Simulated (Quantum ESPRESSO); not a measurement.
Si2W:

```xyz
3
Lattice="0.0000 2.8742 2.8742 2.8742 0.0000 2.8742 2.8742 2.8742 0.0000" Properties=species:S:1:pos:R:3 pbc="T T T"
Si    1.4371    1.4371    1.4371
Si    4.3113    4.3113    4.3113
W     0.0000    0.0000    0.0000
```

The cell was built by a generator and needn't be a form met in nature.

```yaml
Program: Quantum ESPRESSO 7.5
Task: single point
Functional: PBE
Potentials_or_basis: SSSP 1.3 efficiency PBE
Cutoff: 748 eV
Density_cutoff: 5987 eV
k_mesh: 8 × 8 × 8
Occupations: fermi-dirac, width 0.05 eV
Spin: no spin polarisation
```

On this cell: pressure 11.7 GPa; largest force zero by symmetry; band gap on the k mesh none (metal or under the smearing width).

The same run follows on a disturbed copy (atoms moved at random, drawn with an rms of 0.05 Å):

```xyz
3
Lattice="0.0000 2.8742 2.8742 2.8742 0.0000 2.8742 2.8742 2.8742 0.0000" Properties=species:S:1:pos:R:3 pbc="T T T"
Si    1.4338    1.4533    1.4472
Si    4.3356    4.3556    4.3748
W    -0.0057    0.0135   -0.0011
```

**Question.** What does the disturbed cell give?

**Answer.** The energy (extrapolated to zero smearing) moves by +8.5 meV/atom; pressure 12.0 GPa; largest force 0.694 eV/Å; band gap on the k mesh none (metal or under the smearing width).

Forces on the atoms (eV/Å):
```
Si   0.066  0.065  0.098
Si  -0.311 -0.315 -0.535
W    0.246  0.250  0.436
```

Stress tensor (GPa, compression positive):
```
11.99  3.27  1.84
 3.27 11.99  1.81
 1.84  1.81 11.97
```

Cost: of two timed runs behind this (PBE single point; inputs of 3 atoms), the shorter took 39 s of wall time and the longer 3.4 min, on one thread of Arm Neoverse V2. Launch command of the longer: `OMP_NUM_THREADS=1 pw.x -in pw.in > pw.out`. The hosts were shared with other jobs.
